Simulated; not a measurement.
The elements of this relaxed trial sheet are hidden behind letters. This is a two-dimensional sheet: the third axis spans vacuum and isn't periodic.

```
lattice vectors (Å)
   3.4337    0.0000    0.0000
   0.0000    5.0091    0.0000
   0.0000    0.0000   36.6085
fractional positions
X 0.5000 0.8027 0.2585
X 0.0000 0.3027 0.2585
X 0.0000 0.8027 0.3151
X 0.5000 0.3027 0.3151
Z 0.5000 0.1738 0.2560
Z 0.0000 0.6738 0.2560
Z 0.0000 0.1738 0.3177
Z 0.5000 0.6738 0.3177
```

The calculation used DFT PBE+D3(BJ), scalar-relativistic, plane waves, PAW. The final run on the 8-atom cell used 420 eV, a Γ-centred 8×6×1 mesh, 0.02 eV smearing and no spin polarisation.

- Layer group: cm2e (No. 36)
- In-plane cell: a = 3.434 Å, b = 5.009 Å, γ = 90.0°
- Area per atom: 2.15 Å²
- Thickness between the outermost nuclei: 2.26 Å
- Formation energy: −0.864 eV/atom
- Gap on the 8×6×1 mesh of the 8-atom cell: 3.16 eV

Energies are uncorrected and count from the elements' standard states at the same level.

Q: X is a p-block element of period 3 and Z is a p-block element of period 2. Which elements are they?

A: X = Al, Z = N, so the formula is AlN. Al at height 0.09 Å has 3 N at 1.84–1.86 Å; N at height 0.00 Å has 3 Al at 1.84–1.86 Å. Other elements may fit the hints; this set was computed.

Kohn–Sham gaps at this level usually fall short of measured ones. Symmetry constrained the relaxation, so the result can be a saddle point.

Wall times with 8 atoms in the input, where recorded: PBE+D3(BJ) single point, 31 s; PBE+D3(BJ) cell relaxation (2 runs), 7.2 to 15 min each. They ran on one thread of Intel Xeon at 2.5 GHz (Skylake/Cascade Lake). Launch command: `dft run input.yaml --threads 1 --pin off --max-ram 2560MiB --backend cpu --events-out ev --progress --plain --runs-dir out`. Each time covers all that its run computed. The hosts were shared, so the times are rough. The program was a development build.
